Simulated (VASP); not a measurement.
Here is a VASP 6.6.1 calculation.

File POSCAR:

```
TlBr
1.0
    3.9949083398     -0.0269656313      0.0000000000
   -0.0269656313      3.9949083398      0.0000000000
    0.0000000000      0.0000000000      3.9949083398
Tl Br
1 1
Direct
    0.0000000000      0.0000000000      0.0000000000
    0.5000000000      0.5000000000      0.5000000000
```

File INCAR.step1:

```
PREC = Accurate ; ENCUT = 520
EDIFF = 1E-5 ; ISMEAR = 0
SIGMA = 0.01 ; LREAL = F
LASPH = T ; NELM = 100
ALGO = Normal ; ISIF = 2
LWAVE = T ; GGA = PE
NBANDS = 17
```

The input INCAR.step2:

```
PREC = Accurate ; ENCUT = 520
EDIFF = 1E-6 ; ISMEAR = 0
SIGMA = 0.01 ; LREAL = F
LASPH = T ; NELM = 100
ALGO = Normal ; ISIF = 2
LWAVE = F ; LCHARG = T
GGA = PE ; LHFCALC = T
HFSCREEN = 0.2079 ; PRECFOCK = Normal
LELF = T ; LVHAR = T
ISTART = 1 ; NBANDS = 17
```

The input KPOINTS:

```
regular mesh
0
Gamma
  4 4 4
```

Potentials or basis: VASP PAW PBE potentials, release 64 (Tl_d, Br).

Run with:

```sh
$ cat potpaw_PBE.64/Tl_d/POTCAR potpaw_PBE.64/Br/POTCAR > POTCAR
$ cp INCAR.step1 INCAR
$ mpirun -np 1 vasp_std > vasp.out
$ cp INCAR.step2 INCAR
$ mpirun -np 1 vasp_std > vasp.out
```

(1) Estimate the pressure.

(2) Predict the band gap on the k mesh.

Answers

(1) 0.7 GPa.

(2) 2.58 eV, direct.

Caveat: the PAW data sets were made with another functional, which shifts forces and pressure a little; spin-orbit coupling is left out, which as a rule narrows the gap of such compounds by several tenths of an eV.

The HSE06 single point behind this (2 atoms in its input) took 27 min (wall time) on one MPI rank of AMD EPYC 7R13 (Zen 3). The host was shared with other jobs, which can slow a run.
